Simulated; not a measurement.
Computed with DFT PBE, scalar-relativistic, plane waves, PAW. The screen uses 420 eV, coarse Γ-centred meshes (up to 0.6 Å⁻¹ on the start cell), Gaussian smearing of 0.2 eV, tolerances of 0.08 eV/Å and 0.8 GPa and 16 steps at most, with the symmetry of each start kept. No spin polarisation. Energies are free energies per atom, good to about 0.1 eV/atom between metallic cells, end volumes are rough, and groups of ends are read at 0.1 Å.

Two unrelaxed guesses for Zn6O:

A.

```
CELL_PARAMETERS angstrom
5.65243 0.00000 0.00000
-2.82621 4.89515 0.00000
0.00000 0.00000 4.05342
ATOMIC_POSITIONS crystal
Zn 0.50000 0.00000 0.50000
Zn 0.00000 0.50000 0.50000
Zn 0.50000 0.50000 0.50000
Zn 0.50000 0.00000 0.00000
Zn 0.00000 0.50000 0.00000
Zn 0.50000 0.50000 0.00000
O 0.00000 0.00000 0.00000
```

B.

```
CELL_PARAMETERS angstrom
2.88162 -3.06620 0.00000
2.88162 3.06620 0.00000
0.00000 0.00000 6.52433
ATOMIC_POSITIONS crystal
Zn 0.00000 0.00000 0.50000
Zn 0.65977 0.34023 0.31294
Zn 0.34023 0.65977 0.31294
Zn 0.34023 0.65977 0.68706
Zn 0.65977 0.34023 0.68706
Zn 0.50000 0.50000 0.00000
O 0.50000 0.50000 0.50000
```

Problem. Does the order of the two change on relaxation?

Solution. As given, A is lower by 0.68 eV/atom. Relaxed, B is lower by 0.27 eV/atom, so the order turns round. A goes from P6/mmm at 16.0 Å³/atom to P6/mmm at 17.0 Å³/atom and gains 0.81 eV/atom. B goes from Cmmm at 16.5 Å³/atom to Cmmm at 18.7 Å³/atom and gains 1.76 eV/atom. The closest pair in A goes from Zn–Zn at 2.03 Å to Zn–O and Zn–Zn at 2.51 Å. The closest pair in B goes from Zn–O at 1.57 Å to Zn–O at 2.07 Å. At the end: counting Zn atoms around O (those within 1.25 times the shortest such distance or 1.15 times the sum of covalent radii, 1.27 where that leaves under three; a plus sign parts nearer from farther groups; the shortest distance is added where it exceeds 1.18 times the sum of covalent radii), A has O 6 from 2.5 Å and B has O 4+2. The lowest end among all the guesses of this search lies 0.21 eV/atom under the better of the two.

Cost: of two of the runs behind this (PBE cell relaxation; inputs of 7 atoms), the shorter took 53 s of wall time and the longer 72 s, on one thread of Arm Neoverse V2. Launch command: `dft run input.yaml --threads 1 --pin off --max-ram 2560MiB --backend cpu --events-out ev --progress --plain --runs-dir out`. The hosts were shared, so the times are rough. The program was a development build.
